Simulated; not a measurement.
A relaxed cell of Zr₅AlN₆ is given with its symmetry left out. The cell was found from a structure generator's guess, not taken from experiment.

Method: DFT PBE, scalar-relativistic, plane waves, PAW. Cutoff 420 eV, Γ-centred mesh, Gaussian smearing, no spin polarisation.

```yaml
crystal:
  lattice:
    - [5.45481, 0.00000, 0.00000]
    - [-2.72741, 4.72401, 0.00000]
    - [0.00000, 0.00000, 5.44660]
  atoms:
    - { symbol: Zr, position: [0.66667, 0.33333, 0.00000] }
    - { symbol: Zr, position: [0.33333, 0.66667, 0.00000] }
    - { symbol: Zr, position: [0.00000, 0.33139, 0.50000] }
    - { symbol: Zr, position: [0.66861, 0.66861, 0.50000] }
    - { symbol: Zr, position: [0.33139, 0.00000, 0.50000] }
    - { symbol: Al, position: [0.00000, 0.00000, 0.00000] }
    - { symbol: N, position: [0.67790, 0.00000, 0.75616] }
    - { symbol: N, position: [0.32210, 0.32210, 0.75616] }
    - { symbol: N, position: [0.00000, 0.67790, 0.75616] }
    - { symbol: N, position: [0.67790, 0.00000, 0.24384] }
    - { symbol: N, position: [0.32210, 0.32210, 0.24384] }
    - { symbol: N, position: [0.00000, 0.67790, 0.24384] }
```

The zero of energy is the elements' standard structures at the same level (N₂ as a molecule); no fitted shifts are applied.

(1) What space group does it have?

(2) How far does it lie from the elements in energy?

(3) Is it a metal?

Answers

(1) P-62m (No. 189). Conventional cell: a = 5.455 Å, c = 5.447 Å. Zr on a site of symmetry -6 is surrounded by 6 N at 2.28 Å, 3 Al at 3.15 Å and 9 Zr at 3.15–3.28 Å; Zr on a site of symmetry m2m has 6 N at 2.26–2.35 Å, 10 Zr at 3.13–3.28 Å and 2 Al at 3.27 Å; around Al lie 6 N at 2.20 Å and 12 Zr at 3.15–3.27 Å; around N lie 1 Al at 2.20 Å and 5 Zr at 2.26–2.35 Å.

(2) −1.42 eV/atom.

(3) Yes, bands cross the Fermi level on the 12×12×8 mesh.

The last run used a 12×12×8 mesh (in the run's order of axes) for its 12-atom cell and Gaussian smearing of 0.10 eV. Symmetry constrained the relaxation, so the result can be a saddle point. Another cell of Zr5AlN6 relaxed alike, in P4/mmm, lies 128 meV/atom lower, so this cell isn't the stable form at this level.

Wall-clock times with 12 atoms in the input, where recorded: PBE single point (2 runs), 28 s to 2.1 min each; PBE cell relaxation (3 runs), 3.5 to 11 min each. They ran on one thread of Intel Xeon at 2.5 GHz (Skylake/Cascade Lake). Launch command: `dft run input.yaml --threads 1 --pin off --max-ram 2560MiB --backend cpu --events-out ev --progress --plain --runs-dir out`. This isn't a like-for-like benchmark. The hosts were shared, and the program was a development build.
